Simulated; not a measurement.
(111) slab cut from the bulk of HfB, 15 Å of vacuum:

```xyz
8
Lattice="3.4180 0.0000 0.0000 -1.7090 2.9601 0.0000 0.0000 0.0000 24.7678" Properties=species:S:1:pos:R:3 pbc="T T T"
Hf    0.0000    1.9734    7.5000
B     1.7090    0.9867    8.8954
Hf    0.0000    0.0000   10.2908
B     0.0000    1.9734   11.6862
Hf    1.7090    0.9867   13.0816
B     0.0000    0.0000   14.4770
Hf    0.0000    1.9734   15.8724
B     1.7090    0.9867   17.2678
```

Theory: DFT PBE, scalar-relativistic, plane waves, PAW. Settings: cutoff 420 eV, Γ-centred mesh 12×12×1 on the computed 8-atom cell, Gaussian smearing of 0.10 eV; no spin polarisation. A dipole correction removes the field between periodic images along c.

This base run converges in 12 iterations with a largest force of 1.652 eV/Å and a work function of 5.45 eV on the top face.

Settings are then changed, some of them on purpose to poor values; changes count from the base run, and γ keeps the base's bulk energy.

(1) What happens with k mesh 12×12×3?

(2) What happens with mixing β = 0.9?

(3) What happens with the slab 3 repeats of the bulk cell thinner?

(4) What happens with k mesh 18×18×1?

(5) What happens with n_extra_bands = 30?

Settings at which electrons spill into the vacuum are left out.

Spin-orbit coupling is left out, which matters for the bands of heavy elements. The rocksalt structure is a prototype's; whether HfB takes it wasn't checked.

## Answers

(1) It converges in 12 iterations; ΔE at zero smearing (meV/atom) 0.0, Δγ (J/m²) 0.000, Δφ top (eV) 0.00, largest force (eV/Å) 1.652.

(2) It converges in 11 iterations; ΔE at zero smearing (meV/atom) 0.0, Δγ (J/m²) 0.000, Δφ top (eV) 0.00, largest force (eV/Å) 1.652.

(3) It converges in 10 iterations; ΔE at zero smearing (meV/atom) +1786.2, Δγ (J/m²) +0.155, Δφ top (eV) +0.46, largest force (eV/Å) 1.032.

(4) It converges in 13 iterations; ΔE at zero smearing (meV/atom) +0.6, Δγ (J/m²) +0.004, Δφ top (eV) -0.01, largest force (eV/Å) 1.639.

(5) It converges in 13 iterations; ΔE at zero smearing (meV/atom) 0.0, Δγ (J/m²) 0.000, Δφ top (eV) 0.00, largest force (eV/Å) 1.652.

Wall time of the runs: PBE cell relaxation (2 atoms), 9.2 s; PBE single point (6 runs, 2 to 8 atoms), 2.5 to 45 s each. They ran on 2 threads of Arm Neoverse V1. Launch command: `dft run input.yaml --threads 2 --pin off --max-ram 5632MiB --backend cpu --events-out ev --progress --plain --runs-dir out`. Each time covers all that its run computed. The hosts were shared with other jobs. The program was a development build.
